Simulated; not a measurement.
# Relaxing an invented Sc3Ge structure

All numbers below come from DFT PBE, scalar-relativistic, plane waves, PAW. Cutoff 420 eV, Gaussian smearing, Γ-centred meshes. Cell and atoms relax first on a coarse mesh and then on a finer one. In between, the cell is made exact in the group found at 0.06 Å. In metals the finer mesh still leaves noise of several meV/atom or more. The steps can't lower the symmetry of their start. No spin polarisation in the relaxation; trial moments died out in a coarse test.

Recipe of this trial structure of Sc3Ge: random cell by space group and Wyckoff sites (P4/mmm, No. 123). The dimensions are guesses.

```
Sc Ge
1.0
     4.34497    0.00000    0.00000
     0.00000    4.34497    0.00000
     0.00000    0.00000    4.35116
Sc Ge
3 1
Direct
  0.00000 0.50000 0.50000
  0.50000 0.00000 0.50000
  0.00000 0.00000 0.00000
  0.50000 0.50000 0.50000
```

Energies over the elements count from the elements' standard structures at the same level, with no fitted energy shifts.

Problem. Which structure results?

Solution. The symmetry stays P4/mmm (No. 123). The volume per atom grows by 18.5 %, from 20.5 to 24.3 Å³. The shortest distance goes from 2.17 Å (Sc–Ge) to 2.75 Å (Sc–Ge). The ratio c/a of the conventional cell changes by a factor of 0.59. The energy falls by about 1.4 eV/atom (the start's value is from the coarse mesh). Conventional cell: a = 5.496 Å, c = 3.223 Å. Sc on a site of symmetry mmm is surrounded by 2 Ge at 2.75 Å and 6 Sc at 3.19–3.22 Å; Sc on a site of symmetry 4/mmm is surrounded by 10 Sc at 3.19–3.22 Å; Ge is surrounded by 4 Sc at 2.75 Å and 2 Ge at 3.22 Å.

Space group P4/mmm (No. 123). a = 5.496 Å, b = 5.496 Å, c = 3.223 Å, α = 90.00°, β = 90.00°, γ = 90.00°
```csv
atom,site,symmetry,x,y,z
Sc,2e,mmm.,0.0000,0.5000,0.5000
Sc,1a,4/mmm,0.0000,0.0000,0.0000
Ge,1d,4/mmm,0.5000,0.5000,0.5000
```

Problem. Give its energy and gap.

Solution. The formation energy is +0.13 eV/atom and the gap on the 8×8×14 mesh of the 4-atom cell is 0 eV (a metal).

The separate elements lie lower, so it is unstable against them.

The last run used Gaussian smearing of 0.10 eV. Symmetry constrained the relaxation, so the result can be a saddle point. In all, the 4 runs took 2.2 min on 1 thread of Arm Neoverse V1 (shared host). Another cell of Sc3Ge relaxed alike but with spin, in Pm-3m, lies 0.53 eV/atom lower, so this cell isn't the stable form at this level.
